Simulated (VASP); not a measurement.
Crystal: EuS.

```
Eu S
1.0
     0.00000    3.29967    3.29967
     3.29967    0.00000    3.29967
     3.29967    3.29967    0.00000
Eu S
1 1
Direct
  0.00000 0.00000 0.00000
  0.25000 0.25000 0.25000
```

Measurements of this composition are mostly on another form, of space group No. 225.

```yaml
Program: VASP 6.6.1
Task: relaxation of cell and atoms
Functional: rev-vdW-DF2
Potentials_or_basis: VASP PAW PBE potentials, release 64 (Eu, S)
Cutoff: 600 eV
k_mesh: 5 × 5 × 5
Occupations: fermi-dirac, width 0.05 eV
Spin: collinear spin, ferromagnetic start
Starting_moments: "[7.0, 0.0] μB"
```

At the start: pressure -2.4 GPa; volume 35.93 Å³/atom.

Task: How do energy, volume and symmetry change on relaxing?

Result: Over 4 steps the energy falls by 20.2 meV/atom and the volume is 33.32 Å³/atom (-7.3 %); space group F-43m (No. 216, to 0.05 Å); moment 7.00 μB per cell.

The path:
```csv
step,energy change (eV),largest force (eV/Å),pressure (GPa),volume (Å³)
1,0.0000,0.0000,-2.36,71.85
2,-0.0404,0.0000,0.08,66.49
3,-0.0405,0.0000,-0.08,66.64
4,-0.0405,0.0000,-0.01,66.63
```

Final structure:
```cif
data_structure
_symmetry_space_group_name_H-M 'P 1'
_symmetry_Int_Tables_number 1
_cell_length_a 4.5506
_cell_length_b 4.5506
_cell_length_c 4.5506
_cell_angle_alpha 60.000
_cell_angle_beta 60.000
_cell_angle_gamma 60.000
_cell_volume 66.63
loop_
_atom_site_label
_atom_site_type_symbol
_atom_site_fract_x
_atom_site_fract_y
_atom_site_fract_z
_atom_site_occupancy
Eu1 Eu 0.00000 0.00000 0.00000 1
S1 S 0.25000 0.25000 0.25000 1
```

Caveat: the PAW data sets were made with another functional, which shifts forces and pressure a little; a cell with one magnetic atom can't hold antiferromagnetic order, which such compounds often take; without U or exact exchange the f levels are misplaced, which can shift volumes.

The rev-vdW-DF2 cell relaxation behind this (2 atoms in its input) took 11 min of wall time on one MPI rank of Intel Xeon Platinum 8488C (Sapphire Rapids). Command: `mpirun -np 1 vasp_std > vasp.out`. The host was shared with other jobs, which can slow a run.
